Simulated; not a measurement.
Theory: DFT PBE, scalar-relativistic, plane waves, PAW, and for the lanthanide a 4f-in-core norm-conserving potential. All cells share a 690 eV cutoff and Γ-centred k meshes spaced at most about 0.3 Å⁻¹ (about 0.25 or finer for metals, 2π included). No spin polarisation.

These are static total energies at zero pressure.

Problem. Order these relaxed structures of LiTbBr₃ by energy, lowest first, with the energy over the lowest of them.
A.

```
CELL_PARAMETERS angstrom
4.97578 0.00000 0.00000
0.00000 4.97578 0.00000
0.00000 0.00000 4.97578
ATOMIC_POSITIONS crystal
Li 0.00000 0.00000 0.00000
Tb 0.50000 0.50000 0.50000
Br 0.50000 0.00000 0.00000
Br 0.00000 0.50000 0.00000
Br 0.00000 0.00000 0.50000
```

B.

```
CELL_PARAMETERS angstrom
5.21669 0.00000 0.00000
0.00000 5.21669 0.00000
0.00000 0.00000 5.26450
ATOMIC_POSITIONS crystal
Li 0.50000 0.50000 0.46882
Tb 0.00000 0.00000 0.18018
Br 0.50000 0.00000 0.42089
Br 0.50000 0.50000 0.94683
Br 0.00000 0.50000 0.42089
```

C.

```
CELL_PARAMETERS angstrom
6.27325 0.00000 0.00000
-3.13663 5.43280 0.00000
0.00000 0.00000 6.55905
ATOMIC_POSITIONS crystal
Li 0.00000 0.00000 0.50000
Tb 0.00000 0.00000 0.00000
Br 0.50000 0.00000 0.00000
Br 0.00000 0.50000 0.00000
Br 0.50000 0.50000 0.00000
```

Solution. B (0 meV/atom), A (174 meV/atom), C (808 meV/atom). Forms: B P4mm; A cubic perovskite type, Pm-3m; C P6/mmm. Counting Br atoms around Li and Tb (those within 1.25 times the shortest such distance or 1.15 times the sum of covalent radii, 1.27 where that leaves under three; the shortest distance is added where it exceeds 1.18 times the sum of covalent radii): B has Li 6, Tb 4; A has Li 6, Tb 12; C has Li 12 from 4.5 Å, Tb 6. All come from invented guesses.

In P4mm, Pm-3m, P6/mmm an odd number of valence electrons (the lanthanide is held trivalent, its 4f shell in the core) allows no gap without spin; another valence of the lanthanide, a larger cell or a magnetic state could open one. Cells relaxed within their symmetry can be saddle points. Some structure types and database cells were kept out of the candidates from the start, so a known form may be missing.

The lanthanide is trivalent by construction, without f bands, f moments or other valences.
